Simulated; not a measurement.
# How strongly the parts of twisted graphene double bilayer, 27.80° (104 atoms) bind

Aim: the interaction energy between the two parts of twisted graphene double bilayer, 27.80° (104 atoms) and its distance dependence.

Program: an electronic-structure code. Level of theory: Kohn-Sham DFT, PBE+D3(BJ), PAW (set soft_2), plane waves. Results are calculated unless marked as measured.

## (1) Starting point

The cell holds 104 atoms: 104 C. Cell: a = 8.870 Å, b = 8.870 Å, c = 24.180 Å, α = 90.0°, β = 90.0°, γ = 120.0°. It derives from C (graphene). Graphene (a = 2.46 Å) under graphene (a = 2.46 Å), double bilayer, commensurate cell of 13 unit cells a layer, twist 27.80 deg; facing planes 3.33, 3.52, 3.33 Å apart as built; 14 Å of vacuum; minimised with a classical potential. Regions: layer 1, 26 atoms (26 C); layer 2, 26 atoms (26 C); layer 3, 26 atoms (26 C); layer 4, 26 atoms (26 C). Vacuum lies along c.

## (2) Single point at the start

The forces at the start show how far the geometry lies from a minimum of this functional.

input.yaml reads:

```yaml
crystal:
  lattice:
    - [8.8697, 0.0, 0.0]
    - [-4.43485, 7.68139, 0.0]
    - [0.0, 0.0, 24.18]
  atoms:
    - { symbol: C, position: [0.12821, 0.17949, 0.29087] }
    - { symbol: C, position: [0.17949, 0.05128, 0.29084] }
    - { symbol: C, position: [0.20513, 0.48718, 0.29087] }
    - { symbol: C, position: [0.25641, 0.35897, 0.29084] }
    - { symbol: C, position: [0.28205, 0.79487, 0.29087] }
    - { symbol: C, position: [0.33333, 0.66667, 0.29084] }
    - { symbol: C, position: [0.35897, 0.10256, 0.29087] }
    - { symbol: C, position: [0.41026, 0.97436, 0.29084] }
    - { symbol: C, position: [0.4359, 0.41026, 0.29087] }
    - { symbol: C, position: [0.48718, 0.28205, 0.29084] }
    - { symbol: C, position: [0.51282, 0.71795, 0.29087] }
    - { symbol: C, position: [0.5641, 0.58974, 0.29084] }
    - { symbol: C, position: [0.58974, 0.02564, 0.29087] }
    - { symbol: C, position: [0.64103, 0.89744, 0.29084] }
    - { symbol: C, position: [0.66667, 0.33333, 0.29087] }
    - { symbol: C, position: [0.71795, 0.20513, 0.29084] }
    - { symbol: C, position: [0.74359, 0.64103, 0.29087] }
    - { symbol: C, position: [0.79487, 0.51282, 0.29084] }
    - { symbol: C, position: [0.82051, 0.94872, 0.29087] }
    - { symbol: C, position: [0.8718, 0.82051, 0.29084] }
    - { symbol: C, position: [0.89744, 0.25641, 0.29087] }
    - { symbol: C, position: [0.94872, 0.12821, 0.29084] }
    - { symbol: C, position: [0.97436, 0.5641, 0.29087] }
    - { symbol: C, position: [0.02564, 0.4359, 0.29084] }
    - { symbol: C, position: [0.05128, 0.87179, 0.29087] }
    - { symbol: C, position: [0.10256, 0.74359, 0.29084] }
    - { symbol: C, position: [0.25641, 0.35897, 0.43042] }
    - { symbol: C, position: [0.3077, 0.23077, 0.43036] }
    - { symbol: C, position: [0.33334, 0.66667, 0.43039] }
    - { symbol: C, position: [0.38462, 0.53847, 0.43038] }
    - { symbol: C, position: [0.41026, 0.97436, 0.43039] }
    - { symbol: C, position: [0.46154, 0.84616, 0.43038] }
    - { symbol: C, position: [0.48719, 0.28206, 0.43041] }
    - { symbol: C, position: [0.53847, 0.15385, 0.43038] }
    - { symbol: C, position: [0.56411, 0.58975, 0.43039] }
    - { symbol: C, position: [0.61539, 0.46154, 0.43038] }
    - { symbol: C, position: [0.64103, 0.89744, 0.43042] }
    - { symbol: C, position: [0.69231, 0.76923, 0.43036] }
    - { symbol: C, position: [0.71795, 0.20513, 0.43041] }
    - { symbol: C, position: [0.76924, 0.07693, 0.43036] }
    - { symbol: C, position: [0.79488, 0.51282, 0.43041] }
    - { symbol: C, position: [0.84616, 0.38462, 0.43038] }
    - { symbol: C, position: [0.8718, 0.82051, 0.4304] }
    - { symbol: C, position: [0.92308, 0.69231, 0.43036] }
    - { symbol: C, position: [0.94872, 0.12821, 0.4304] }
    - { symbol: C, position: [0.0, 0.0, 0.4304] }
    - { symbol: C, position: [0.02565, 0.4359, 0.43039] }
    - { symbol: C, position: [0.07693, 0.30769, 0.43036] }
    - { symbol: C, position: [0.10257, 0.74359, 0.43042] }
    - { symbol: C, position: [0.15385, 0.61538, 0.43038] }
    - { symbol: C, position: [0.17949, 0.05129, 0.4304] }
    - { symbol: C, position: [0.23077, 0.92308, 0.43036] }
    - { symbol: C, position: [0.74359, 0.10256, 0.56964] }
    - { symbol: C, position: [0.79487, 0.28205, 0.5696] }
    - { symbol: C, position: [0.66667, 0.33333, 0.5696] }
    - { symbol: C, position: [0.71795, 0.51282, 0.5696] }
    - { symbol: C, position: [0.4359, 0.02564, 0.56964] }
    - { symbol: C, position: [0.48718, 0.20513, 0.5696] }
    - { symbol: C, position: [0.58975, 0.5641, 0.56964] }
    - { symbol: C, position: [0.64102, 0.74359, 0.56961] }
    - { symbol: C, position: [0.35897, 0.25641, 0.56964] }
    - { symbol: C, position: [0.41026, 0.4359, 0.56958] }
    - { symbol: C, position: [0.1282, 0.94871, 0.56962] }
    - { symbol: C, position: [0.17949, 0.12821, 0.56959] }
    - { symbol: C, position: [0.51282, 0.79487, 0.56962] }
    - { symbol: C, position: [0.5641, 0.97436, 0.56958] }
    - { symbol: C, position: [0.28205, 0.48718, 0.56962] }
    - { symbol: C, position: [0.33333, 0.66667, 0.56961] }
    - { symbol: C, position: [0.05128, 0.17949, 0.56962] }
    - { symbol: C, position: [0.10256, 0.35898, 0.56961] }
    - { symbol: C, position: [0.82051, 0.8718, 0.56962] }
    - { symbol: C, position: [0.87179, 0.05128, 0.56959] }
    - { symbol: C, position: [0.20513, 0.71795, 0.56962] }
    - { symbol: C, position: [0.25641, 0.89743, 0.56961] }
    - { symbol: C, position: [0.97436, 0.41025, 0.56964] }
    - { symbol: C, position: [0.02564, 0.58974, 0.56958] }
    - { symbol: C, position: [0.89744, 0.64103, 0.56964] }
    - { symbol: C, position: [0.94872, 0.82051, 0.56959] }
    [... 20 atom lines left out ...]
    - { symbol: C, position: [0.02564, 0.58974, 0.70916] }
    - { symbol: C, position: [0.07692, 0.76923, 0.70913] }
    - { symbol: C, position: [0.79487, 0.28205, 0.70916] }
    - { symbol: C, position: [0.84615, 0.46153, 0.70913] }
    - { symbol: C, position: [0.71795, 0.51282, 0.70916] }
    - { symbol: C, position: [0.76923, 0.6923, 0.70913] }
kpoints:
  mp_grid: { grid: [3, 3, 1] }
hamiltonian:
  xc: pbe
  dispersion: d3bj
scf:
  occupations: { method: fermi_dirac, width: 0.05 }
output:
  forces: true
```

On the command line:

```bash
dft run input.yaml --threads 8 --pin off --max-ram 31232MiB --backend cpu --events-out ev --progress --plain --runs-dir out
```

Numbers of over 12 decimals in the logs are rounded to 6 here.

What it wrote:

```text
Warning: at least one further symmetry operation maps every atom of the structure, as the run holds it, onto an atom to within 1.45e-5 (fractional), and is not used: to satisfy it, and what else the atoms miss by up to 2.00e-5, twice crystal.symmetry.tolerance (1.0e-5), an atom would have to move by the tolerance or more, and atoms are only ever moved by less. [...]
[...]
Pseudopotentials: kind: paw
Pseudopotential: C, paw, valence charge 4, recommended cutoff 420 eV (normal), C.paw
[... 5 lines on functional and potentials left out ...]
Crystal: 104 atoms, lattice volume = 1647.423 Å³
Basis set: ecut = 420 eV, 32187 PW (Γ), exchange–correlation on 120×120×324 points (8 copies of the dense FFT grid, shifted against one another)
Bands: 312, of which v1, the nominal top of the filled ones, is band 208 counted from 1 (207 counted from 0)
Symmetry: 1 space group operations
Space group: P1 (ITA 1), of the structure as read, at distance tolerance 1.2e-4 Å
k-points: 5 of 9 (time reversal used)
[... 3 lines on functional and potentials left out ...]
Initial density: superposition of atomic densities (neutral atoms: chi_scale 0, normalization atom), corrected by the library's trained network
Initial wavefunctions: pseudopotential atomic-orbital guess
[...]
SCF iter   1: F=—  HF=-26110.920342 eV  |F-HF|=—  |Δ(HF+E_count)|=         —  Δρ=2.43e-3  dr2=1.23e-1  ethr=1.77e-3  ⟨swp⟩=8.4  Hψ=8784  notcnv=0  defer=308
preconditioner: auto → LDOS  [metal: Δε(μ)=0.046 eV  Ē_g=15.384 eV  σ=0.050 eV  W_gap=0.22  n_scr=262 (ndim 8)  ℏωp=18.7 eV  f_vac=0.442  D(μ)=8.50/eV (n_scr^D=24)  β→1.0]
[...]
SCF iter   7: F=—  HF=-26110.916211 eV  |F-HF|=—  |Δ(HF+E_count)|=   4.42e-6  Δρ=3.53e-6  dr2=2.18e-7  ethr=2.40e-11  ⟨swp⟩=5.0  Hψ=4896  notcnv=0
SCF iter   8: F=-26110.916211 eV  HF=-26110.916211 eV  |F-HF|=1.24e-8  |Δ(HF+E_count)|=   3.91e-7  Δρ=6.43e-7  dr2=7.99e-9  ethr=2.40e-11  ⟨swp⟩=4.0  Hψ=4296  notcnv=0
SCF 1 converged in 8 iterations: F = -26110.916211 eV  dr2 = 7.99e-9
[...]
SCF converged after 8 iterations
Free energy (F): -26110.916211 eV
Harris-Foulkes:  -26110.916211 eV  (|F-HF|=1.24e-8)
Internal energy: -26110.853613 eV  (E = F + TS)
E sigma→0 (E₀):  -26110.884912 eV
Entropy (-TS):   -0.062598 eV (-0.602 meV/atom)
Fermi energy:    2.003412 eV
--- Per-component energies (eV) ---
[...]
Σ components = -26110.916211   (vs F -26110.916211, Δ=0.00e0)
--- Forces (eV/Å), atoms counted from 1 ---
  atom   1  C     -0.00042555    -0.00178036    -0.02407807
  atom   2  C     -0.00213332    -0.00007460     0.02956684
  atom   3  C     -0.00100946    -0.00085585    -0.02416265
  atom   4  C     -0.00046058     0.00291620     0.02878429
[...]
atom 104  C     -0.00198190     0.00298513     0.02424686
  max |Σ_I F_I| component: 3.54e-6 eV/Å
```

The job ended after 53 s (8 threads of Arm Neoverse V1, shared host; peak memory 9.6 GiB).

Reading the cycles: dr2 is the Hartree energy of the density residual (eV), the measure of convergence; HF is the Harris–Foulkes estimate of the energy, which meets the free energy F at convergence.

The program notes that the atoms just miss a symmetry operation.

The r.m.s. force at the start is 0.018 eV/Å.

## (3) Relaxation

With the cell held, the atoms are moved downhill towards a nearby minimum.

input.yaml reads:

```yaml
crystal:
  lattice:
    - [8.8697, 0.0, 0.0]
    - [-4.43485, 7.68139, 0.0]
    - [0.0, 0.0, 24.18]
  atoms:
    [... the 104 atom lines of step 2 ...]
kpoints:
  mp_grid: { grid: [3, 3, 1] }
hamiltonian:
  xc: pbe
  dispersion: d3bj
scf:
  occupations: { method: fermi_dirac, width: 0.05 }
output:
  forces: true
relax:
  f_tol: 0.05
  max_steps: 120
```

What it wrote:

```text
[...]
Crystal: 104 atoms, lattice volume = 1647.423 Å³
Basis set: ecut = 420 eV, 32187 PW (Γ), exchange–correlation on 120×120×324 points (8 copies of the dense FFT grid, shifted against one another)
Bands: 312, of which v1, the nominal top of the filled ones, is band 208 counted from 1 (207 counted from 0)
Symmetry: 1 space group operations
[...]
k-points: 5 of 9 (time reversal used)
[...]
SCF iter   1: F=—  HF=-26110.920342 eV  |F-HF|=—  |Δ(HF+E_count)|=         —  Δρ=2.43e-3  dr2=1.23e-1  ethr=1.77e-3  ⟨swp⟩=8.4  Hψ=8784  notcnv=0  defer=308
[...]
SCF iter   6: F=-26110.916211 eV  HF=-26110.916206 eV  |F-HF|=4.44e-6  |Δ(HF+E_count)|=   1.52e-6  Δρ=7.31e-6  dr2=5.58e-7  ethr=1.39e-8  ⟨swp⟩=2.0  Hψ=4273  notcnv=0
SCF 1 converged in 6 iterations: F = -26110.916211 eV  dr2 = 5.58e-7
[...]
relax step   1: F+E_penalty+E_count = -26110.91621082 eV  Δ(F+E_penalty+E_count) = +0.000e0 eV  max|allowed force component| = 4.543e-2 eV/Å  Δτ_max = 0.0000 Å  (6 SCF iters, dr2 threshold 6.25e-5 eV, accepted)
[...]
iter 1 solved again at ethr=1.46e-10 eV; its pass at ethr=3.10e-3 eV (dr2=6.06e-7 eV) is discarded
[...]
SCF iter   4: F=-26110.916211 eV  HF=-26110.916211 eV  |F-HF|=5.60e-9  |Δ(HF+E_count)|=   1.29e-8  Δρ=5.97e-7  dr2=7.64e-9  ethr=2.40e-11  ⟨swp⟩=3.2  Hψ=3665  notcnv=0
SCF 2 converged in 4 iterations: F = -26110.916211 eV  dr2 = 7.64e-9
relax step   2: F+E_penalty+E_count = -26110.91621102 eV  Δ(F+E_penalty+E_count) = -2.019e-7 eV  max|allowed force component| = 4.542e-2 eV/Å  Δτ_max = 0.0000 Å  (4 SCF iters, accepted)
SCF converged after 4 iterations
Free energy (F): -26110.916211 eV
[...]
Internal energy: -26110.853613 eV  (E = F + TS)
E sigma→0 (E₀):  -26110.884912 eV
Entropy (-TS):   -0.062598 eV (-0.602 meV/atom)
Fermi energy:    2.003421 eV
[...]
--- Forces (eV/Å), atoms counted from 1 ---
  atom   1  C     -0.00042466    -0.00177798    -0.02406620
  atom   2  C     -0.00213218    -0.00007425     0.02957971
  atom   3  C     -0.00100826    -0.00085568    -0.02415059
  atom   4  C     -0.00046015     0.00291574     0.02879710
  atom   5  C     -0.00192079     0.00194339    -0.02414958
  atom   6  C      0.00285594    -0.00162444     0.02976406
  atom   7  C      0.00198414     0.00185562    -0.02423766
  atom   8  C     -0.00236124    -0.00177158     0.02964508
  atom   9  C      0.00055438    -0.00340898    -0.02399939
  atom  10  C     -0.00019181     0.00003285     0.02933597
  atom  11  C      0.00044152     0.00014522    -0.02415060
  atom  12  C     -0.00061699     0.00359686     0.02963992
  atom  13  C      0.00259973     0.00171620    -0.02400060
  atom  14  C     -0.00171154    -0.00202856     0.02879664
[...]
atom 103  C     -0.00083648    -0.00232461    -0.02957448
  atom 104  C     -0.00198074     0.00298615     0.02423562
  max |Σ_I F_I| component: 4.94e-6 eV/Å
--- Relaxed structure (2 steps of the walk, 2 accepted, 0 SCFs on fresh bases) ---
  F+E_penalty+E_count = -26110.91621102 eV   max|allowed force component| = 4.542e-2 eV/Å
  atoms:
    - { symbol: C, position: [0.12821, 0.17949, 0.290870] }
    - { symbol: C, position: [0.179490, 0.05128, 0.290840] }
    - { symbol: C, position: [0.205130, 0.487180, 0.290870] }
    - { symbol: C, position: [0.25641, 0.35897, 0.290840] }
[...]
- { symbol: C, position: [0.769230, 0.6923, 0.709130] }
```

It took 81 s on 8 threads; peak memory 9.6 GiB; 11 min of CPU time.

The relaxation converged after 2 steps, 0 eV below its start, with a largest force component of 0.045 eV/Å.

[end of part 1 of 3]

[Logs are printed without paths, hosts, clocks, repeated set-up lines and the standing remarks that a program may print on its own settings, such as how far it seeks lower states.]

[Hosts, paths, dates, database ids (printed as entryN), source tags and the programs' standing remarks are cut or masked in the printed files.]
